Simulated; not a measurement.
CdS in the rocksalt structure, relaxed with r2SCAN, was run under altered settings. All numbers are computed, without spin polarisation but where a row says otherwise.

```
Cd S
1.0
     0.00000    2.72678    2.72678
     2.72678    0.00000    2.72678
     2.72678    2.72678    0.00000
Cd S
1 1
Direct
  0.00000 0.00000 0.00000
  0.50000 0.50000 0.50000
```

The base run's other keys:
```yaml
kpoints:
  mp_grid: { grid: [4, 4, 4] }
hamiltonian:
  xc: hse06
scf:
  occupations: { method: fixed }
  n_extra_bands: 4
```

It takes 14 iterations with 821 plane waves at 420 eV and 8 k points, and leaves a mean stress of +0.36 GPa. The gap over this mesh is 1.235 eV.

Outcomes, with energy and stress as changes against the base:
```
                                  setting            outcome  ΔF (meV/atom)  Δ mean stress (GPa)  gap on the mesh (eV)  iterations
PBE hybrid, exx coeff 0.75, omega 0.5 1/Å          converged              –                 -1.0                 2.004          19
PBE hybrid, exx coeff -0.2, omega 0.5 1/Å            refused              –                    –                     –           –
                scf.exx.ecutfock_ratio: 1          converged            +47                  0.0                 1.233          13
                     hamiltonian.xc: hiss            refused              –                    –                     –           –
    scf.convergence.dr2_threshold: 0.0001  converged, warned            0.0                  0.0                 1.235          13
```
A dash marks a value that wasn't obtained or can't be compared. Stress is positive in compression.

- PBE hybrid, exx coeff 0.75, omega 0.5 1/Å. That is 75 % exact exchange, screened with ω = 0.5 1/Å, against HSE06's 25 % screened at 0.208 1/Å. The mean stress moves by -1.0 GPa and the gap on the mesh by +0.769 eV (to 2.004). Totals of different functionals aren't comparable.
- PBE hybrid, exx coeff -0.2, omega 0.5 1/Å. It is rejected at once. Error: invalid value for `hamiltonian.xc.exx.coeff`: must be finite and in (0, 1]; got -0.2
- scf.exx.ecutfock_ratio: 1. The free energy moves by +47 meV an atom, the mean stress by 0.0 GPa and the gap on the mesh by -0.002 eV (to 1.233). The result is sensitive to this setting.
- hamiltonian.xc: hiss. The input is refused before any iteration. Error: inconsistent input (scf.exx.singularity, hamiltonian.xc): left to auto with a screened hybrid — auto would keep the own limit of the kernel of several ranges that all end (none), and with it the interaction's periodic images, which move energies and levels by what the mesh and the cell leave; type `singularity […]
- scf.convergence.dr2_threshold: 0.0001. It converges in 13 iterations against the base's 14. Even so loose a threshold leaves the results unchanged here, which can't be counted on. Warned: force scf threshold loose.

Within 1 meV an atom, 0.1 GPa and 0.005 eV of the base stay: scf.convergence.dr2_threshold: 0.0001.

The runs are scalar-relativistic, without spin-orbit coupling.

The meshes of the hybrids are coarse, so their gaps aren't converged to the digits shown.
